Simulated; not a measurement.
Structure search for Gd2O3

Theory: DFT PBE, scalar-relativistic, plane waves, PAW. Settings: cutoff 420 eV, Γ-centred meshes spaced at most about 0.3 Å⁻¹, and about 0.25 Å⁻¹ or finer for metals (2π included), Gaussian smearing. Spin is collinear.

The zero of energy is the elements' standard structures at the same level (O₂ as a molecule); no fitted shifts are applied.

These are static total energies at zero pressure. Larger cells and other orderings weren't all tried, so the list isn't exhaustive. Kohn–Sham gaps at this level usually fall short of measured ones. The zero gap of Pm-3m may come from the functional, which often closes small gaps. The 4f shell of Gd is treated without a Hubbard U, which places its levels poorly. Another magnetic order may lie lower.

Invented guesses were relaxed alike, and ends that match in structure, energy and magnetic state were merged. ΔE counts from the first row. Coordination counts O atoms around Gd (those within 1.25 times the shortest such distance or 1.15 times the sum of covalent radii, 1.27 where that leaves under three; a plus sign parts nearer from farther groups; the shortest distance is added where it exceeds 1.18 times the sum of covalent radii; a slash parts the counts of unlike sites). The ends were matched against large subsets of the Crystallography Open Database and the Materials Project, so a missing match doesn't prove that a structure is unreported.

```tsv
#	reached from	type and space group	atoms	Å³/atom	coordination	ΔE (meV/atom)	gap on mesh (eV)	moments	in databases
1	Mg3Sb2 type (P-3m1)	La2O3 (A sesquioxide), P-3m1 (No. 164)	5	14.4	Gd 4+3	0	3.27	opposed, 6.8 μB	matches a Materials Project cell
2	a cell proposed by chemical analogy	Cmcm (No. 63)	10	14.4	Gd 6/2+4+2	91	2.01	parallel, 6.8 μB	no match
3	Ni3S2 type (R32)	R32 (No. 155)	5	15.7	Gd 6	132	2.54	parallel, 6.8 μB	no match
4	random cell	Pm-3m (No. 221)	5	16.4	Gd 6/12	814	0.00	opposed, 6.7 μB	no match
5	random cell	P6/mmm (No. 191)	5	24.9	Gd 6/12 from 4.2 Å	2917	0.00	parallel, 6.9 μB	no match
```

The lowest: Space group P-3m1 (No. 164), trigonal, a = 3.741 Å, c = 5.959 Å. Gd is surrounded by 4 O at 2.25–2.36 Å and 3 O at 2.62 Å; O on a site of symmetry 3m has 4 Gd at 2.25–2.36 Å, 3 O at 2.77 Å and 3 O at 3.02 Å; around O on a site of symmetry -3m lie 6 Gd at 2.62 Å and 6 O at 3.02 Å. Its energy over the elements is −3.411 eV/atom. Whether it is stable depends on the other phases of the system, which aren't compared here. The Crystallography Open Database (COD) lists this formula in space group No. 199, 206, and no cell compared here matches those entries.

```yaml
crystal:
  lattice:
    - [3.74067, 0.00000, 0.00000]
    - [-1.87033, 3.23951, 0.00000]
    - [0.00000, 0.00000, 5.95910]
  atoms:
    - { symbol: Gd, position: [0.33333, 0.66667, 0.24897] }
    - { symbol: Gd, position: [0.66667, 0.33333, 0.75103] }
    - { symbol: O, position: [0.33333, 0.66667, 0.64532] }
    - { symbol: O, position: [0.66667, 0.33333, 0.35468] }
    - { symbol: O, position: [0.00000, 0.00000, 0.00000] }
```

The second: Space group Cmcm (No. 63), orthorhombic, a = 3.333 Å, b = 11.026 Å, c = 7.854 Å. Gd on a site of symmetry 2/m is surrounded by 6 O at 2.28–2.34 Å; around Gd on a site of symmetry m2m lie 2 O at 2.27 Å, 4 O at 2.53 Å and 2 O at 2.76 Å; O on a site of symmetry m2m is surrounded by 4 Gd at 2.27–2.28 Å; O on a site of symmetry m has 2 Gd at 2.34 Å, 2 Gd at 2.53 Å and 1 Gd at 2.76 Å. Counting O atoms around Gd, the first has Gd 4+3 and the second has Gd 6/2+4+2. Cells relaxed within their symmetry can be saddle points. Some candidate types were left out of the draw beforehand, so a known form may be missing.
